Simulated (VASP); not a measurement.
Runs of VASP 6.6.1 on ThS. Symmetry: R-3m, No. 166, trigonal system. Conventional cell: a = 3.883 Å, b = 3.883 Å, c = 10.555 Å, α = 90.00°, β = 90.00°, γ = 120.00°. Around Th (site symmetry -3m) lie 6 S at 2.85 Å. S (site symmetry -3m) is surrounded by 6 Th at 2.85 Å. The cell comes from a database or a generator and needn't be the stable form of this composition.

```tsv
task	cell	k mesh	cutoff (eV)	gap on the mesh (eV)	pressure (GPa)
relaxation of shape and atoms at fixed volume	relaxed at fixed volume	8 × 8 × 8	600	none	-1.9
single point	R-3m, 22.58 Å³/atom	10 × 10 × 10	520	none	(a)
single point	R-3m, 21.67 Å³/atom	10 × 10 × 10	520	none	6.0
relaxation of shape and atoms at fixed volume	relaxed at fixed volume	10 × 10 × 10	600	none	0.4
single point	R-3m, 22.97 Å³/atom	8 × 8 × 8	520	none	-2.0
single point	R-3m, 22.54 Å³/atom	10 × 10 × 10	520	none	0.6
```

Alike in all rows: level PBEsol; potentials or basis VASP PAW PBE potentials, release 64 (Th, S); no spin polarisation; smearing gaussian 0.05 eV.

Estimate the missing entries.

(a) 0.1.

Caveats: the PAW data sets were made with another functional, which shifts forces and pressure a little; spin-orbit coupling is left out, which moves the levels of the heavy elements.

A k mesh can miss the band edges, and the runs leave out spin-orbit coupling on Th.

A gap of «none» marks a metal or a gap under the smearing width.

Wall-clock times with 2 atoms in the input: PBEsol single point (4 runs), 43 s to 2 min each; PBEsol cell relaxation (2 runs), 66 s to 4.7 min each. They ran on one MPI rank of Intel Xeon 6975P-C (Granite Rapids). Launch command: `mpirun -np 1 vasp_std > vasp.out`. Each time covers all that its run computed. The hosts were shared with other jobs, which can slow a run.
